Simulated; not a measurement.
Method: DFT PBE, scalar-relativistic, plane waves, PAW. All cells share a 420 eV cutoff and Γ-centred k meshes spaced at most about 0.3 Å⁻¹ (2π included). No spin polarisation.

All energies are static (0 K, no zero-point motion).

Question: Order these relaxed structures of Lu2NF3 by energy, lowest first, with the energy over the lowest of them.
1. Space group P-4m2 (No. 115), tetragonal, a = 3.825 Å, c = 5.495 Å. Lu has 2 F at 2.25 Å, 2 N at 2.25 Å and 4 F at 2.47 Å; N has 4 Lu at 2.25 Å and 6 F at 2.70–2.75 Å; F on its first site has 4 Lu at 2.25 Å, 4 N at 2.70 Å and 2 F at 2.75 Å; F on its second site is surrounded by 4 Lu at 2.47 Å and 6 F at 2.70–2.75 Å; 1 more site not described.
2. Space group P-3m1 (No. 164), trigonal, a = 3.638 Å, c = 6.452 Å. Lu is surrounded by 3 F at 2.19 Å, 3 N at 2.51 Å and 3 F at 2.80 Å; N is surrounded by 6 Lu at 2.51 Å and 6 F at 2.89 Å; F on a site of symmetry 3m is surrounded by 3 Lu at 2.19 Å, 3 F at 2.44 Å and 3 N at 2.89 Å; F on a site of symmetry -3m is surrounded by 6 F at 2.44 Å and 6 Lu at 2.80 Å.
3. Space group P2_1/m (No. 11), monoclinic, a = 5.981 Å, b = 3.827 Å, c = 7.052 Å, β = 96.7°. Lu on its first site has 1 N at 2.12 Å, 6 F at 2.25–2.41 Å and 2 F at 2.77 Å; Lu on its second site has 3 N at 2.17–2.20 Å, 2 F at 2.33–2.45 Å and 2 F at 2.91 Å; around N lie 4 Lu at 2.12–2.20 Å, 4 F at 2.81–2.90 Å, 2 N at 2.92 Å and 1 F at 3.07 Å; F on its first site has 2 Lu at 2.32–2.33 Å, 8 F at 2.62–3.03 Å and 2 Lu at 2.77 Å; 2 more sites not described.
4. Space group P2_1 (No. 4), monoclinic, a = 5.613 Å, b = 5.506 Å, c = 5.690 Å, β = 101.9°. Around Lu on its first site lie 4 F at 2.17–2.30 Å, 2 N at 2.26–2.28 Å and 1 F at 2.59 Å; Lu on its second site is surrounded by 5 F at 2.23–2.44 Å and 2 N at 2.25–2.26 Å; N has 4 Lu at 2.25–2.28 Å; F on its first site has 1 Lu at 2.17 Å, 1 Lu at 2.36 Å and 1 Lu at 2.59 Å; 2 more sites not described.

Answer: 4 (0 meV/atom), 3 (36 meV/atom), 1 (62 meV/atom), 2 (225 meV/atom). Counting F or N atoms around Lu (for each partner element, those within 1.25 times its shortest distance or 1.15 times the sum of covalent radii, where it is the nearest in units of that sum or under 1.3; a plus sign parts groups by distance over the sum of covalent radii; a slash parts the counts of unlike sites): cell 4 has Lu 7; cell 3 has Lu 5+2/7+2; cell 1 has Lu 8; cell 2 has Lu 6+3. All come from invented guesses.

Cells relaxed within their symmetry can be saddle points. Some candidate types were left out of the draw beforehand, so a known form may be missing.
